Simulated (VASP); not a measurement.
# C₃O₂: self-consistent run

C₃O₂, molecule in box, 5 atoms in the cell. PBE; PAW potentials O, C (PBE set).

What the run is for: forces.

## Input

INCAR:
```
SYSTEM = C3O2
GGA = PE
ISMEAR = 0
SIGMA = 0.03
LWAVE = .False.
LCHARG = .False.
ISIF = 0
PREC = Accurate
LASPH = .True.
LREAL = .False.
ALGO = Normal
EDIFF = 1E-6
NELM = 120
GGA_COMPAT = .False.
ENCUT = 720
EFERMI = MIDGAP
```

KPOINTS:
```
k-points
0
Gamma
  1 1 1
```

POSCAR:
```
C3O2
1.0
   10.0000000000      0.0000000000      0.0000000000
    0.0000000000     14.0000000000      0.0000000000
    0.0000000000      0.0000000000     12.0000000000
O C
2 3
Direct
    0.5311650000      0.3549178600      0.6079416700
    0.4714350000      0.6480821400      0.3977250000
    0.5168550000      0.4246892900      0.5579166700
    0.5010850000      0.5014892900      0.5028583300
    0.4855650000      0.5782964300      0.4519333400
```

Commands:
```
cat potpaw_PBE.64/O/POTCAR potpaw_PBE.64/C/POTCAR > POTCAR
mpirun -np 1 vasp_gam > vasp.out
```

## Result

- Gap on the mesh (eV): 4.518
- Fermi level (eV): -4.854

Levels at the zone centre (eV from the valence top there):

| 1 | 2 | 3 |
|---|---|---|
| -0.001 | 0.000 | 4.518 |

The largest force is 2.733 eV/A.

VASP 6.6.1 took 135 s on 1 core (AMD EPYC 9R45 (Zen 5)), a shared host.
